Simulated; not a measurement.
# CsBr, settings compared

The input file (plane waves):

```yaml
crystal:
  lattice:
    - [0.0, 3.639508, 3.639508]
    - [3.639508, 0.0, 3.639508]
    - [3.639508, 3.639508, 0.0]
  atoms:
    - { symbol: Cs, position: [0.0, 0.0, 0.0] }
    - { symbol: Br, position: [0.5, 0.5, 0.5] }
  symmetry: { tolerance: 0.0003 }
kpoints:
  mp_grid: { grid: [4, 4, 4], shift: [0, 0, 0] }
magnetization:
  spin_polarized: false
scf:
  occupations: { method: fermi_dirac }
hamiltonian:
  pseudopotentials: { kind: paw }
  xc: pbe
basis:
  ecutwfc: 420
output:
  forces: true
  stress: true
  eigenvalues: true
  write_density: true
  write_potential: true
  elf: true
  volumetric_format: npy
```

Run with:

```bash
dft run input.yaml --threads 1 --pin off --max-ram 2560MiB --backend cpu --events-out ev --progress --plain --runs-dir out
```

Origin of the cell: a known structure type with other elements, at an estimated volume, so it need not be a known compound.

The smearing width isn't typed, so it takes its default of 0.1 eV.

Output of this run (shortened):

```
SCF iter   1: F=—  HF=-8457.555284 eV  Δρ=2.49e-4  dr2=1.28e-4
SCF iter   2: F=—  HF=-8457.555447 eV  Δρ=1.16e-4  dr2=1.56e-5
SCF iter   3: F=—  HF=-8457.555487 eV  Δρ=3.88e-5  dr2=1.20e-6
SCF iter   4: F=—  HF=-8457.555491 eV  Δρ=2.11e-5  dr2=7.49e-7
SCF iter   5: F=-8457.555491 eV  HF=-8457.555491 eV  Δρ=4.25e-6  dr2=3.09e-8
SCF iter   6: F=-8457.555491 eV  HF=-8457.555491 eV  Δρ=6.95e-7  dr2=7.10e-10
SCF 1 converged in 6 iterations: F = -8457.555491 eV  dr2 = 7.10e-10
SCF converged after 6 iterations
Free energy (F): -8457.555491 eV
Harris-Foulkes:  -8457.555491 eV  (|F-HF|=6.18e-11)
Internal energy: -8457.555491 eV  (E = F + TS)
E sigma→0 (E₀):  -8457.555491 eV
Fermi energy:    3.607198 eV
--- Per-component energies (eV) ---
  E_band       = -81.605085
  E_kinetic    = 276.715177
  E_local      = -517.091352  (includes V_loc(G=0)·N_el)
  E_nonlocal   = 100.315450
  E_hartree    = 161.036051
  E_xc         = -439.884667
  E_vxc        = -231.351708  (∫ρ·V_xc dr)
  E_paw        = -7313.286213  (= ΣΔE_a)
  E_vpaw       = -32.265169  (= ΣTr[D̂ρ^β])
  E_aug_tail   = -0.000001  (compensation charges beyond the density's cutoff)
  E_ewald      = -725.359936
  E_smearing   = -0.000000  (= −TS)
  Σ components = -8457.555491   (vs F -8457.555491, Δ=0.00e0)
--- Forces (eV/Å), atoms counted from 1 ---
  atom   1  Cs    -0.000000    -0.000000     0.000000
  atom   2  Br     0.000000    -0.000000    -0.000000
  max |Σ_I F_I| component: 0.0 eV/Å
--- Stress (GPa, compression-positive) ---
        0.530933       0.000000      -0.000000
       -0.000000       0.530933       0.000000
       -0.000000       0.000000       0.530933
  P = ⅓ Tr σ = 0.5309 GPa (5.309 kbar)
```

The same input was run again with these changes:

1. `scf.lower_state_search` default → light
2. `scf.occupations.method` fermi_dirac → methfessel_paxton; `scf.occupations.width` default → 0.05; `hamiltonian.xc` pbe → lda
3. `basis.ecutwfc` 420 → "58.8 Ry"; `scf.occupations.method` fermi_dirac → cold; `scf.occupations.width` default → 0.01
4. `scf.occupations.method` fermi_dirac → tetrahedron_uncorrected

```csv
run,end,SCF iterations,P (GPa),max force component (eV/Å),moment (μB),ΔE(σ→0) (meV/atom)
base,converged,6,0.53,0.000,–,0
1,converged,6,0.53,0.000,–,0.00
2,converged,6,-1.33,0.000,–,–
3,converged,5,0.53,0.000,–,-0.45
4,converged,6,0.53,0.000,–,0.00
```

Energies are compared only where functional, datasets, charge and starting cell are the same.

The base run took 1.4 s of wall time on 1 CPU thread(s) of a shared host, from the program's own first density.
